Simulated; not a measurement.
Input

```yaml
crystal:
  lattice:
    - [2.4123062323, 0.0, 0.0]
    - [0.0, 2.4123062323, 0.0]
    - [0.0, 0.0, 2.4123062323]
  atoms:
    - { symbol: Fe, position: [0.0, 0.0, 0.0], spin: 2.926, spin_axis: [0, 0, 1] }
hamiltonian:
  xc: r2scan
  pseudopotentials:
    kind: paw_fr
    paw:
      Fe: "pseudopotentials/Fe.paw"
basis:
  ecutwfc: 500
  fft_grid_basis: typed
kpoints:
  mp_grid: { grid: [13, 13, 13], shift: [0, 0, 0] }
magnetization:
  noncollinear: true
  spin_orbit: true
scf:
  occupations: { method: fermi_dirac, width: 0.05 }
```

and its output:

```
Engine: dft, x86_64-unknown-linux-gnu
Pseudopotentials: kind: paw_fr
Pseudopotential: Fe, paw_fr, valence charge 16, recommended cutoff 500 eV (meta_gga) 
Functional definition: r2SCAN
  parameter k0 = 0.174
  parameter k1 = 0.065
  parameter a1 = 4.9479
  exchange = r2scan_x(k0 = k0, k1 = k1, a1 = a1)
  correlation = r2scan_c
Crystal: 1 atoms, lattice volume = 14.038 Å³
Basis set: ecut = 500 eV, 365 PW (Γ), exchange–correlation on 72×72×72 points (64 copies of the dense FFT grid, shifted against one another)
Bands: 24, of which v1, the nominal top of the filled ones, is band 16 counted from 1 (15 counted from 0)
Symmetry: 8 space group operations + 8 with time reversal
Magnetic group: BNS 123.345 (UNI 1005), of the structure as read, at distance tolerance 2.4e-5 Å
k-points: 196 of 2197 (time reversal used)
Projection manifold: j_resolved (fully-relativistic pseudo-atomic orbitals)
Non-local potential: Fe, projectors of the file, l = 0: 3, l = 1: 4, l = 2: 6, l = 3: 2
PAW form: soft (Blöchl's): semilocal exchange-correlation on the pseudo side does not see the compensation charge
PAW frozen core: Fe, regenerated for the run's functional (the file was generated under x = pbe(κ = 0.804, μ = 0.2195149727645171), c = pbe(β = 0.06672455060314922))
PAW one-centre angular grid: Fe, 590 points (default); XC on 224 Gauss nodes
Initial density: superposition of atomic densities (chi_scale 0.1, normalization cell)
Starting moments: Σ|m| = 2.926 μB on 1 of 1 site
Initial wavefunctions: pseudopotential atomic-orbital guess
Functional: x = r2scan, c = r2scan; τ floored in thin density (d = 2e-4 eV/Å³)
iter 1 solved again at ethr=2.92e-4 eV; its pass at ethr=3.10e-3 eV (dr2=4.68e-2 eV) is discarded
SCF iter   1: F=—  HF=-4483.211335 eV  |F-HF|=—  |Δ(HF+E_count)|=         —  Δρ=6.60e-2  dr2=4.50e-2  dr2_τ=1.58e-2  dr2_m=1.40e-1  ethr=2.92e-4  |M|=2.91e0 ∫|m|=2.92e0 μB  |m|>n=0.0e0 m-floor=0.0e0 τ_xc=0.0e0  β_m=1.00  ⟨swp⟩=1.9  Hψ=31495  notcnv=0
SCF iter   2: F=—  HF=-4483.422147 eV  |F-HF|=—  |Δ(HF+E_count)|=   2.11e-1  Δρ=2.91e-2  dr2=2.91e-2  dr2_τ=1.03e-3  dr2_m=1.40e-2  ethr=2.81e-4  |M|=2.87e0 ∫|m|=2.97e0 μB  |m|>n=0.0e0 m-floor=0.0e0 τ_xc=6.6e-4  β_m=1.00  ⟨swp⟩=3.1  Hψ=11314  notcnv=0  defer=24  κ⁻¹=1.0e0(r=1)
SCF iter   3: F=—  HF=-4483.591479 eV  |F-HF|=—  |Δ(HF+E_count)|=   1.69e-1  Δρ=2.21e-2  dr2=1.44e-2  dr2_τ=3.35e-4  dr2_m=1.65e-3  ethr=1.82e-4  |M|=2.86e0 ∫|m|=2.99e0 μB  |m|>n=0.0e0 m-floor=0.0e0 τ_xc=1.6e-3  β_m=1.00  ⟨swp⟩=3.3  Hψ=10105  notcnv=0  defer=381  κ⁻¹=1.4e-1(r=2)
SCF iter   4: F=—  HF=-4483.717924 eV  |F-HF|=—  |Δ(HF+E_count)|=   1.26e-1  Δρ=7.93e-3  dr2=1.69e-3  dr2_τ=3.34e-5  dr2_m=6.96e-4  ethr=8.99e-5  |M|=2.87e0 ∫|m|=3.01e0 μB  |m|>n=0.0e0 m-floor=0.0e0 τ_xc=2.4e-3  β_m=1.00  ⟨swp⟩=2.0  Hψ=8469  notcnv=0  defer=395  κ⁻¹=4.3e-3(r=3)
SCF iter   5: F=—  HF=-4483.783932 eV  |F-HF|=—  |Δ(HF+E_count)|=   6.60e-2  Δρ=6.51e-3  dr2=1.14e-3  dr2_τ=3.16e-5  dr2_m=1.74e-4  ethr=1.05e-5  |M|=2.87e0 ∫|m|=3.02e0 μB  |m|>n=0.0e0 m-floor=0.0e0 τ_xc=2.9e-3  β_m=1.00  ⟨swp⟩=2.0  Hψ=8731  notcnv=0  defer=401  κ⁻¹=1.3e-5(r=4)
SCF iter   6: F=—  HF=-4483.823808 eV  |F-HF|=—  |Δ(HF+E_count)|=   3.99e-2  Δρ=1.71e-3  dr2=4.64e-5  dr2_τ=7.12e-6  dr2_m=9.66e-5  ethr=7.14e-6  |M|=2.88e0 ∫|m|=3.03e0 μB  |m|>n=0.0e0 m-floor=0.0e0 τ_xc=3.3e-3  β_m=1.00  ⟨swp⟩=2.0  Hψ=8719  notcnv=0  defer=401  κ⁻¹=1.0e-5(r=5)
SCF iter   7: F=—  HF=-4483.845025 eV  |F-HF|=—  |Δ(HF+E_count)|=   2.12e-2  Δρ=1.22e-3  dr2=1.47e-5  dr2_τ=3.92e-6  dr2_m=4.87e-5  ethr=2.90e-7  |M|=2.88e0 ∫|m|=3.03e0 μB  |m|>n=0.0e0 m-floor=0.0e0 τ_xc=3.6e-3  β_m=1.20  ⟨swp⟩=2.5  Hψ=8544  notcnv=0  defer=403
Mixer restart at iter 7: flushing history
spin-set hold released at iteration 7 (site moments contracting): the magnetisation degrees of freedom join the quasi-Newton model from the next iteration; the mixer history was flushed
SCF iter   8: F=—  HF=-4483.856244 eV  |F-HF|=—  |Δ(HF+E_count)|=   1.12e-2  Δρ=4.74e-4  dr2=6.65e-6  dr2_τ=1.29e-6  dr2_m=7.78e-6  ethr=9.17e-8  |M|=2.88e0 ∫|m|=3.04e0 μB  |m|>n=0.0e0 m-floor=0.0e0 τ_xc=3.8e-3  β_m=1.20  ⟨swp⟩=2.9  Hψ=8103  notcnv=0  defer=403  κ⁻¹=1.0e0(r=1)
SCF iter   9: F=—  HF=-4483.864902 eV  |F-HF|=—  |Δ(HF+E_count)|=   8.66e-3  Δρ=3.39e-4  dr2=2.57e-6  dr2_τ=4.96e-7  dr2_m=3.86e-6  ethr=4.16e-8  |M|=2.89e0 ∫|m|=3.04e0 μB  |m|>n=0.0e0 m-floor=0.0e0 τ_xc=4.0e-3  β_m=1.20  ⟨swp⟩=3.0  Hψ=10228  notcnv=0  defer=403  κ⁻¹=1.0e-1(r=2)
SCF iter  10: F=—  HF=-4483.868746 eV  |F-HF|=—  |Δ(HF+E_count)|=   3.84e-3  Δρ=3.01e-4  dr2=2.63e-6  dr2_τ=1.81e-7  dr2_m=1.11e-6  ethr=1.61e-8  |M|=2.89e0 ∫|m|=3.04e0 μB  |m|>n=0.0e0 m-floor=0.0e0 τ_xc=4.1e-3  β_m=1.20  ⟨swp⟩=3.0  Hψ=10463  notcnv=0  defer=403  κ⁻¹=7.3e-3(r=3)
SCF iter  11: F=—  HF=-4483.870203 eV  |F-HF|=—  |Δ(HF+E_count)|=   1.46e-3  Δρ=1.64e-4  dr2=7.86e-7  dr2_τ=3.37e-8  dr2_m=2.74e-7  ethr=1.61e-8  |M|=2.89e0 ∫|m|=3.04e0 μB  |m|>n=0.0e0 m-floor=0.0e0 τ_xc=4.2e-3  β_m=1.20  ⟨swp⟩=3.9  Hψ=11155  notcnv=0  defer=403  κ⁻¹=2.7e-3(r=4)
SCF iter  12: F=—  HF=-4483.870333 eV  |F-HF|=—  |Δ(HF+E_count)|=   1.30e-4  Δρ=2.32e-5  dr2=2.78e-8  dr2_τ=1.27e-9  dr2_m=1.77e-8  ethr=6.25e-10  |M|=2.89e0 ∫|m|=3.05e0 μB  |m|>n=0.0e0 m-floor=0.0e0 τ_xc=4.2e-3  β_m=1.20  ⟨swp⟩=1.2  Hψ=16825  notcnv=0  κ⁻¹=9.3e-4(r=5)
SCF iter  13: F=-4483.870346 eV  HF=-4483.870346 eV  |F-HF|=2.51e-8  |Δ(HF+E_count)|=   1.34e-5  Δρ=1.85e-5  dr2=1.31e-8  dr2_τ=4.42e-10  dr2_m=7.10e-11  ethr=1.74e-10  |M|=2.89e0 ∫|m|=3.04e0 μB  |m|>n=0.0e0 m-floor=0.0e0 τ_xc=4.2e-3  ⟨swp⟩=3.8  Hψ=12542  notcnv=0
SCF 1 converged in 13 iterations: F = -4483.870346 eV  dr2 = 1.31e-8
SCF converged after 13 iterations
Stability not checked: this state was not tested for a lower state beside it, because the mixer in use, unlike msr1, does not test its closes by its own steps (another_mixer; see scf.mixing.algorithm and scf.lower_state_search)
Magnetization: |M| = 2.8900 μB,  M = (-0.0000, +0.0000, +2.8900) μB
Absolute magnetization: 3.0450 μB (∫|m|, with the PAW one-centre terms)
  site 0: m = (-0.0000, +0.0000, +2.9177) μB, |m| = 2.9177 μB  (R = 1.00 Å)
Free energy (F): -4483.870346 eV
Harris-Foulkes:  -4483.870346 eV  (|F-HF|=2.51e-8)
Internal energy: -4483.864715 eV  (E = F + TS)
E sigma→0 (E₀):  -4483.867531 eV
Entropy (-TS):   -0.005631 eV (-5.631 meV/atom)
Fermi energy:    14.551784 eV
--- Per-component energies (eV) ---
  E_band       = -296.540488
  E_kinetic    = 347.928566
  E_local      = -2405.670562  (includes V_loc(G=0)·N_el)
  E_nonlocal   = 227.132322
  E_hartree    = 1007.326492
  E_xc         = -111.455563
  E_vxc        = -165.730591  (∫ρ·V_xc dr)
  E_paw        = -1380.961975  (= ΣΔE_a)
  E_vpaw       = -326.987032  (= ΣTr[D̂ρ^β])
  E_aug_tail   = 0.000288  (compensation charges beyond the density's cutoff)
  E_vtau       = 12.133364  (kinetic-family band-sum trace: ∫τ·v_τ [+ j·A + Jᵃ·Aᵃ] dr)
  E_ewald      = -2167.874829
  E_core_change = -0.289454  (= ΣΔE_core)
  E_smearing   = -0.005631  (= −TS)
  E_closure    = -0.000000  (closes the sum)
  Σ components = -4483.870346   (vs F -4483.870346, Δ=0.00e0)
```

Command:

```sh
dft run input.yaml --threads 1 --pin off --max-ram 3584MiB --backend cpu --events-out ev --progress --plain --runs-dir out
```

On 1 thread of Intel(R) Xeon(R) Platinum 8259CL CPU @ 2.50GHz (Skylake/Cascade Lake) (shared host) this took about 100 s of wall time and 87 s of CPU time.
